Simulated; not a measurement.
## GdN (NiAs-type structure)

Level of theory: DFT, PBE+U (U_eff = 6 eV on Gd 4f), scalar-relativistic, collinear spin; plane waves to 420 eV with PAW datasets, 10×10×6 k-mesh, Gaussian smearing of 0.05 eV; PAW files: the program's generated set soft_2.

```yaml
crystal:
  lattice:
    - [3.47598, 0.00000, 0.00000]
    - [-1.73799, 3.01028, 0.00000]
    - [0.00000, 0.00000, 6.11482]
  atoms:
    - { symbol: Gd, position: [0.00000, 0.00000, 0.00000] }
    - { symbol: Gd, position: [0.00000, 0.00000, 0.50000] }
    - { symbol: N, position: [0.33333, 0.66667, 0.25000] }
    - { symbol: N, position: [0.66667, 0.33333, 0.75000] }
```

The start was a prototype's sites filled with these elements. The Crystallography Open Database lists the compound in space group Fm-3m (rock salt), so this is a trial structure.

Magnetic state: ferromagnetic, site spin moments Gd 6.95; N -0.13 μB.

The run above is the reference. The same cell was run again with other input settings; several of them aren't fit for production, so the rows show the settings' effect and aren't properties of the material.

| keys changed | outcome | ΔE (meV/atom) | P (GPa) | gap on the mesh (eV) | cell moment (μB) | largest force component (eV/Å) | SCF iterations | rough core-seconds | new warnings |
| --- | --- | --- | --- | --- | --- | --- | --- | --- | --- |
| none (reference) | converged | 0.0 | 0.0 | metal | 14.00 | 0.000 | – | – | – |
| hamiltonian.xc: "pbe" → "rpbe"; scf.occupations.method: "gaussian" → "fermi_dirac"; scf.occupations.width: 0.05 → 0.025; basis.xc_grid: 1 | converged | – | 3.2 | metal | 14.00 | 0.000 | 11 | 20 | – |
| scf.eigensolver.kind: "davidson"; basis.precision: "f64"; hamiltonian.xc: "pbe" → "rpbe" | converged | – | 3.2 | metal | 14.00 | 0.000 | 11 | 29 | – |
| hamiltonian.hubbard: {"sites": [{"species": "Gd", "l": "f", "u_eff": 6.0}]} → {"sites": [{"species": "Gd", "l": "f", "u_eff": 5.0}], "double_counting": "fll"}; scf.lower_state_search: "light"; scf.n_extra_bands: 2 | refused | – | – | – | – | – | 0 | 0.11 | – |
| hamiltonian.xc: "pbe" → "lda"; scf.occupations.width: 0.05 → null; scf.occupations.method: "gaussian" → "tetrahedron"; accuracy: "medium" | converged | – | -8.8 | metal | 14.00 | 0.000 | 13 | 22 | band table not solved further; tetrahedron derivatives may miss energy slope |
| basis.ecutrho_ratio: 4 → 12; hamiltonian.dispersion: "d3bjatm" | converged | – | -3.2 | metal | 14.00 | 0.000 | 11 | 20 | – |
| scf.initial_density.chi_scale: 0.0 | converged | 0.0 | 0.0 | metal | 14.00 | 0.000 | 11 | 25 | – |

ΔE is the energy with the smearing extrapolated to zero. It is left out where the change alters the Hamiltonian or the spin treatment. The varied runs start from atomic densities (corrected by the program's trained start where that serves), with the default search for lower states unless a row changes it, while the reference went on from a saved state, so a magnet may end in another state whatever the setting.

- Message for «hamiltonian.hubbard: {"sites": [{"species": "Gd", "l": "f", "u_eff": 6.0}]} → {"sites": [{"species": "Gd", "l": "f", "u_eff": 5.0}], "double_counting": "fll"}; scf.lower_state_search: "light"; scf.n_extra_bands: 2»: inconsistent input (scf.n_extra_bands): n_bands = 25 cannot host the net starting moment |Σ_I m_I| = 14.0000 μB: with N_el = 46 the majority spin channel must hold (N_el + |M|)/2 = 30.0000 electrons at no more than one per band — at least 30 bands (25 bands cap the reachable moment at 2·n_bands − N_el = 4.0000 μB); …

(1) What happens with these changes: hamiltonian.dispersion: "d4"?

Answer:

(1) outcome converged, P (GPa) -3.6, gap on the mesh (eV) metal, cell moment (μB) 14.00, largest force component (eV/Å) 0.000, SCF iterations 11, rough core-seconds 24.

The pair part of a dispersion correction pulls inward (a three-body part mostly pushes out), and in metals and ionic crystals with large ions it often overbinds.

2 further runs (cut off, refused for memory, with changed atoms or starts, or in doubt) are left out.

Of the reference: These numbers lack spin–orbit coupling. The run wasn't fully tested for a lower electronic state. Site moments are of spin, integrated over atomic spheres. The moments were started parallel, and the real magnetic order may be another.

Hardware used for the timed runs behind this: 2 threads of Arm Neoverse V2. The machines were shared, and the program was a development build.
